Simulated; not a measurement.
# ZnHgTe2: the cost of one run

Computed with an electronic-structure code (reference: DFT, HSE06, plane waves, PAW, unless a step's input says otherwise).

**1. Starting point**

The structure is trigonal, space group R3m (No. 160). Conventional cell: a = 4.480 Å, b = 4.480 Å, c = 22.034 Å, α = 90.00°, β = 90.00°, γ = 120.00°. Zn (site symmetry 3m) has 4 Te at 2.64 to 2.71 Å as nearest neighbours. Around Hg (site symmetry 3m) lie 4 Te at 2.81 to 2.82 Å. Te (site symmetry 3m) has 3 Zn at 2.71 Å and 1 Hg at 2.82 Å as nearest neighbours. Around Te (site symmetry 3m) lie 1 Zn at 2.64 Å and 3 Hg at 2.81 Å.

As a file:

```
CELL_PARAMETERS angstrom
2.24017 1.29336 7.34482
-2.24017 1.29336 7.34482
0.00000 -2.58673 7.34482
ATOMIC_POSITIONS crystal
Zn 0.00089 0.00089 0.00089
Hg 0.49800 0.49800 0.49800
Te 0.37014 0.37014 0.37014
Te 0.88097 0.88097 0.88097
```

**2. Reference**

input.yaml reads:

```yaml
crystal:
  lattice:
    - [2.2401699107, 1.293362701, 7.3448154037]
    - [-2.2401699107, 1.293362701, 7.3448154037]
    - [0.0, -2.586725402, 7.3448154037]
  atoms:
    - { symbol: Zn, position: [1.0008910708, 0.0008910708, 0.0008910708] }
    - { symbol: Hg, position: [0.4979979625, 0.4979979625, 0.4979979625] }
    - { symbol: Te, position: [0.370143425, 0.370143425, 0.370143425] }
    - { symbol: Te, position: [0.8809675417, 0.8809675417, 0.8809675417] }
kpoints:
  mp_grid: { grid: [4, 4, 4] }
hamiltonian:
  xc: hse06
scf:
  occupations: { method: fermi_dirac, width: 0.02 }
  n_extra_bands: 5
output:
  forces: true
  stress: true
  eigenvalues: true
```

Launch:

```sh
$ dft run input.yaml --threads 4 --pin off --max-ram 3686MiB --backend cpu --events-out ev --progress --plain --runs-dir out
```

Q: Estimate wall time and peak memory on 4 threads of AMD EPYC 7R43 (Zen 3), shared host.

About 73 s, with a peak of 2.5 GiB.
